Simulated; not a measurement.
Computed with DFT PBE, scalar-relativistic, plane waves, PAW. All cells share a 420 eV cutoff and Γ-centred k meshes spaced at most about 0.3 Å⁻¹ (about 0.25 or finer for metals, 2π included). No spin polarisation.

All energies are static (0 K, no zero-point motion).

Question: Order these relaxed structures of Si₂Ge₂P by energy, lowest first, with the energy over the lowest of them.
A.

```
CELL_PARAMETERS angstrom
4.50787 0.00000 0.00000
0.00000 4.50787 0.00000
0.00000 0.00000 7.41380
ATOMIC_POSITIONS crystal
Si 0.00000 0.50000 0.50000
Si 0.50000 0.00000 0.50000
Ge 0.50000 0.50000 0.17672
Ge 0.50000 0.50000 0.82328
P 0.50000 0.50000 0.50000
```

B.

```
CELL_PARAMETERS angstrom
2.99360 -4.17150 0.00000
2.99360 4.17150 0.00000
-0.20780 0.00000 3.82180
ATOMIC_POSITIONS crystal
Si 0.37864 0.37864 0.72960
Si 0.62136 0.62136 0.27040
Ge 0.21874 0.78126 0.00000
Ge 0.78126 0.21874 0.00000
P 0.00000 0.00000 0.50000
```

C.

```
CELL_PARAMETERS angstrom
4.57105 0.00000 0.00000
-2.28553 3.95865 0.00000
0.00000 0.00000 7.13674
ATOMIC_POSITIONS crystal
Si 0.00000 0.00000 0.99548
Si 0.00000 0.00000 0.67234
Ge 0.33333 0.66667 0.15076
Ge 0.66667 0.33333 0.15076
P 0.00000 0.00000 0.38124
```

Answer: B (0 meV/atom), C (434 meV/atom), A (793 meV/atom). Forms: B C2/m; C P6mm; A P4/mmm. Counting Ge or Si atoms around P (for each partner element, those within 1.25 times its shortest distance or 1.15 times the sum of covalent radii, where it is the nearest in units of that sum or under 1.3): B has P 6; C has P 1; A has P 6. B holds Si–Si chains (shortest 2.34 Å); C holds Si–Si pairs (shortest 2.31 Å) and Ge–Ge nets (shortest 2.64 Å); A holds Ge–Ge pairs (shortest 2.62 Å). All come from invented guesses. Shaken at random and relaxed again, B falls into a cell with space group C2/m (No. 12), 104 meV/atom lower, so it is a saddle point or a shallow minimum. The lowest form computed isn't among them: it has space group R-3m (No. 166), 17.3 Å³/atom and lies 149 meV/atom below the best shown. Even the lowest of the cells shown lies +0.38 eV/atom against the elements.

Cells without such a test can be saddle points. Some types were kept out of the candidates beforehand, so the set may lack a known form.
